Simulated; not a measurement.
Input

```yaml
crystal:
  lattice:
    - [0.0, 2.8947880116, 2.8947880116]
    - [2.8947880116, 0.0, 2.8947880116]
    - [2.8947880116, 2.8947880116, 0.0]
  atoms:
    - { symbol: Ti, position: [0.125, 0.125, 0.125] }
    - { symbol: Ti, position: [0.875, 0.875, 0.875] }
hamiltonian:
  xc: revpbe
  pseudopotentials:
    kind: paw
    paw:
      Ti: "pseudopotentials/Ti.paw"
basis:
  ecutwfc: 420
  fft_grid_basis: typed
kpoints:
  mp_grid: { grid: [15, 15, 15], shift: [0, 0, 0] }
magnetization:
  spin_polarized: false
scf:
  occupations: { method: fermi_dirac, width: 0.1 }
```

and its output:

```
Engine: dft, aarch64-unknown-linux-gnu
Pseudopotentials: kind: paw
Pseudopotential: Ti, paw, valence charge 12, recommended cutoff 420 eV (normal) 
Functional definition: revPBE
  parameter kappa = 1.245
  parameter beta = 0.06672455060314922
  exchange = pbe_x(kappa = kappa, mu = beta*pi^2/3)
  correlation = pbe_c(beta = beta)
Crystal: 2 atoms, lattice volume = 48.515 Å³
Basis set: ecut = 420 eV, 941 PW (Γ)
Bands: 16, of which v1, the nominal top of the filled ones, is band 12 counted from 1 (11 counted from 0)
Symmetry: 48 space group operations
Space group: Fd-3m (ITA 227), of the structure as read, at distance tolerance 3.6e-5 Å
k-points: 120 of 3375
Non-local potential: Ti, projectors of the file, l = 0: 3, l = 1: 2, l = 2: 3, l = 3: 1
PAW form: soft (Blöchl's): semilocal exchange-correlation on the pseudo side does not see the compensation charge
PAW frozen core: Ti, regenerated for the run's functional, and the local potential with it (the file was generated under x = pbe(κ = 0.804, μ = 0.2195149727645171), c = pbe(β = 0.06672455060314922))
PAW one-centre angular grid: Ti, 590 points (default); XC on 64 Gauss nodes
Initial density: superposition of atomic densities (neutral atoms: chi_scale 0, normalization atom), corrected by the library's trained network
Initial wavefunctions: pseudopotential atomic-orbital guess
Functional: x = revpbe(κ = 1.245, μ = 0.2195149727645171), c = pbe(β = 0.06672455060314922)
SCF iter   1: F=—  HF=-5000.973356 eV  |F-HF|=—  |Δ(HF+E_count)|=         —  Δρ=5.73e-3  dr2=9.90e-3  ethr=1.77e-3  ⟨swp⟩=4.0  Hψ=7784  notcnv=0
SCF iter   2: F=—  HF=-5000.975365 eV  |F-HF|=—  |Δ(HF+E_count)|=   2.01e-3  Δρ=3.51e-3  dr2=4.23e-3  ethr=4.12e-5  ⟨swp⟩=1.1  Hψ=2897  notcnv=0
SCF iter   3: F=—  HF=-5000.976379 eV  |F-HF|=—  |Δ(HF+E_count)|=   1.01e-3  Δρ=4.94e-4  dr2=1.75e-4  ethr=1.76e-5  ⟨swp⟩=2.1  Hψ=2335  notcnv=0
SCF iter   4: F=—  HF=-5000.976350 eV  |F-HF|=—  |Δ(HF+E_count)|=   2.97e-5  Δρ=2.86e-4  dr2=2.18e-5  ethr=7.29e-7  ⟨swp⟩=3.0  Hψ=3803  notcnv=0
SCF iter   5: F=—  HF=-5000.976358 eV  |F-HF|=—  |Δ(HF+E_count)|=   8.63e-6  Δρ=8.47e-5  dr2=1.97e-6  ethr=9.08e-8  ⟨swp⟩=3.0  Hψ=3791  notcnv=0
SCF iter   6: F=—  HF=-5000.976360 eV  |F-HF|=—  |Δ(HF+E_count)|=   1.37e-6  Δρ=1.62e-5  dr2=1.50e-7  ethr=8.20e-9  ⟨swp⟩=2.2  Hψ=2782  notcnv=0
SCF iter   7: F=-5000.976360 eV  HF=-5000.976360 eV  |F-HF|=3.17e-9  |Δ(HF+E_count)|=   9.90e-8  Δρ=3.10e-6  dr2=3.81e-9  ethr=4.17e-10  ⟨swp⟩=2.0  Hψ=3854  notcnv=0
SCF 1 converged in 7 iterations: F = -5000.976360 eV  dr2 = 3.81e-9
SCF converged after 7 iterations
Free energy (F): -5000.976360 eV
Harris-Foulkes:  -5000.976360 eV  (|F-HF|=3.17e-9)
Internal energy: -5000.745491 eV  (E = F + TS)
E sigma→0 (E₀):  -5000.860925 eV
Entropy (-TS):   -0.230869 eV (-115.434 meV/atom)
Fermi energy:    8.592400 eV
--- Per-component energies (eV) ---
  E_band       = -423.367149
  E_kinetic    = 547.096528
  E_local      = -2282.250809  (includes V_loc(G=0)·N_el)
  E_nonlocal   = 23.165112
  E_hartree    = 938.259502
  E_xc         = -192.114090
  E_vxc        = -239.661782  (∫ρ·V_xc dr)
  E_paw        = -2105.533256  (= ΣΔE_a)
  E_vpaw       = -348.233566  (= ΣTr[D̂ρ^β])
  E_aug_tail   = 0.000272  (compensation charges beyond the density's cutoff)
  E_ewald      = -1929.293160
  E_core_change = -0.075590  (= ΣΔE_core)
  E_smearing   = -0.230869  (= −TS)
  E_closure    = -0.000000  (closes the sum)
  Σ components = -5000.976360   (vs F -5000.976360, Δ=0.00e0)
```

Launched by

```sh
dft run input.yaml --threads 2 --pin off --max-ram 5120MiB --backend cpu --events-out ev --progress --plain --runs-dir out
```

On 2 threads of Arm Neoverse V2 (shared host) this took about 1.6 s of wall time and 3.1 s of CPU time.
